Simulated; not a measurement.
Cu Kα1 powder pattern (kinematic, no thermal factors).
2θ (°) (relative intensity): 20.24 (2), 22.49 (100), 28.64 (9), 36.83 (24), 39.12 (1), 39.23 (10), 40.51 (9), 44.44 (37), 45.91 (2), 46.18 (6), 50.45 (14), 51.79 (9), 53.89 (1), 57.85 (22), 59.30 (14), 62.94 (9), 66.88 (2), 67.06 (15), 68.19 (2), 69.78 (9), 71.61 (2), 73.09 (5), 73.71 (12), 74.02 (9), 74.36 (5), 79.47 (2), 81.60 (5), 86.08 (2), 87.49 (1), 89.16 (2), 89.32 (1)

The pattern is computed from a structure relaxed with DFT PBE, scalar-relativistic, plane waves, PAW. No spin polarisation. Its elements are O, Si.

**Question.** Give the structure.

**Answer.** SiO$_{2}$.
Space group Pnma (No. 62). a = 8.767 Å, b = 2.693 Å, c = 4.425 Å, α = 90.00°, β = 90.00°, γ = 90.00°
```csv
atom,site,symmetry,x,y,z
Si,4c,.m.,0.6354,0.2500,0.0414
O,4c,.m.,0.7744,0.2500,0.3385
O,4c,.m.,0.4659,0.2500,0.7901
```

A pattern alone doesn't exclude other cells with like lines; this is the one computed.

It was reached by relaxing an invented guess, and it needn't be the stable form of this composition.

Wall-clock times with 12 atoms in the input, where recorded: PBE cell relaxation, 63 s; PBE single point, 1.8 min. They ran on one thread of Arm Neoverse V1. Each time covers all that its run computed. The hosts were shared with other jobs. The program was a development build.
